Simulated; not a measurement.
## Notes on LuGe₂

```
CELL_PARAMETERS angstrom
3.90227 0.00000 0.00000
-1.95114 3.37947 0.00000
0.00000 0.00000 4.21445
ATOMIC_POSITIONS crystal
Lu 0.00000 0.00000 0.00000
Ge 0.33330 0.66670 0.50000
Ge 0.66660 0.33330 0.50000
```

The numbers come from plane-wave PAW DFT: PBE, no spin polarisation, 420 eV, 10×10×8 Γ-centred k points, fermi-dirac occupations (width 0.1 eV). Nothing was relaxed.

Is it stable against the elements?

0.06 eV an atom against the elements' usual phases (free molecules for gases, crystals otherwise, with no correction for O₂ or N₂), so at this geometry it isn't bound against them. Relaxing would lower it.

Metal or insulator?

It is a metal, with about 2 states/eV a cell as the mean within 0.25 eV of the Fermi level, mostly Lu d (37 %), Ge p (33 %) and Ge s (19 %).

How is the charge shared?

Bader charges in e: Lu +1.44, Ge -0.72. In the mean Lu gives up most and Ge takes most.

What does the stress say?

The pressure is 18.2 GPa (compression positive), so with the atoms held at these fractions the cell would first expand. The principal stresses -2.6, 28.6, 28.6 GPa differ, so its shape would change too.

Describe some of the short contacts.

Ge–Ge at 2.25 Å: least valence density 0.60 e/Å³ and ELF 0.55 there. Lu–Ge at 3.08 Å: least valence density 0.17 e/Å³ and ELF 0.16 there. These are pseudo-fields; inside the PAW spheres they differ from the all-electron ones.

Origin: a known structure type with other elements, at an estimated volume, so it need not be a known compound. Caveats: atoms or cell far from equilibrium.

Timing: the run behind this (3 atoms in its input) took 39 s of wall time on one thread (processor not recorded). The program was a development build.
